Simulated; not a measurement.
Level of theory: DFT PBE, scalar-relativistic, plane waves, PAW. Cutoff 420 eV, Γ-centred meshes of about 0.25 Å⁻¹ or finer for metals and 0.3 Å⁻¹ for insulators (2π included), Gaussian smearing. No spin polarisation.

Temperature and zero-point effects are left out.

Two relaxed structures of Sn4Ge3:

A.

```
CELL_PARAMETERS angstrom
2.06963 1.19490 11.88669
-2.06963 1.19490 11.88669
0.00000 -2.38980 11.88669
ATOMIC_POSITIONS crystal
Sn 0.13695 0.13695 0.13695
Sn 0.86305 0.86305 0.86305
Sn 0.71256 0.71256 0.71256
Sn 0.28744 0.28744 0.28744
Ge 0.42725 0.42725 0.42725
Ge 0.57275 0.57275 0.57275
Ge 0.00000 0.00000 0.00000
```

B.

```
CELL_PARAMETERS angstrom
4.21702 0.00000 0.00000
-2.10851 3.65204 0.00000
0.00000 0.00000 11.98113
ATOMIC_POSITIONS crystal
Sn 0.33333 0.66667 0.36557
Sn 0.66667 0.33333 0.63443
Sn 0.66667 0.33333 0.91072
Sn 0.33333 0.66667 0.08928
Ge 0.00000 0.00000 0.21492
Ge 0.00000 0.00000 0.78508
Ge 0.00000 0.00000 0.50000
```

**Question.** Which is lower in energy, and by how much?

**Answer.** A is lower, by 29 meV/atom. A has space group R-3m (No. 166), 25.2 Å³/atom and no gap on its mesh; B has space group P-3m1 (No. 164), 26.4 Å³/atom and no gap. The denser one is the lower, and pressure would at first widen the difference. Even the lower one lies +0.14 eV/atom against the reference forms of the elements (uncorrected), so neither is stable at this level. In A, Sn on its first site is surrounded by 3 Ge at 2.84 Å and 3 Sn at 3.19 Å; around Sn on its second site lie 6 Ge at 2.90–2.94 Å; around Ge on a site of symmetry 3m lie 6 Sn at 2.84–2.94 Å; 1 more site not described. In B, Sn on its first site is surrounded by 6 Ge at 2.92–3.03 Å and 1 Sn at 3.31 Å; Sn on its second site has 3 Ge at 2.86 Å and 4 Sn at 3.24–3.31 Å; Ge on a site of symmetry 3m has 6 Sn at 2.86–3.03 Å and 1 Ge at 3.42 Å; 1 more site not described. Both come from trial cells of a structure search.

The k mesh leaves some 4 meV/atom of noise in the energy of each metallic cell. With atoms moved at random, A and B came back.

Both cells stack triangular layers of Sn and Ge, with two Sn layers meeting once per repeat, so the main difference lies in the stacking. In A successive layers are staggered throughout, giving octahedral surroundings. In B some Sn and Ge sites are trigonal prisms, which puts like atoms directly above one another, with Sn–Sn at 3.31 Å and Ge–Ge at 3.42 Å. Repulsion between these eclipsed layers probably explains much of B's larger volume and higher energy.

The positive formation energy fits the known Sn–Ge system, which has no stable intermediate compound. Both elements belong to group 14 and differ little in electronegativity, so charge transfer offers little to offset the loss of directed tetrahedral bonds in germanium. Even the shortest Sn–Ge contacts, at 2.84 Å, are long for a two-electron bond, which suggests delocalised, multicentre bonding, in keeping with the missing gap. The return of both structures after random displacement supports local minima within these cells, but does not exclude distortions that need a larger repeat.

Timing: of two of the runs behind this (PBE cell relaxation; inputs of 7 atoms), the shorter took 1.8 min of wall time and the longer 3.9 min, on one thread of AMD EPYC 9R45 (Zen 5). Launch command: `dft run input.yaml --threads 1 --pin off --max-ram 2560MiB --backend cpu --events-out ev --progress --plain --runs-dir out`. The hosts were shared, so the times are rough. The program was a development build.
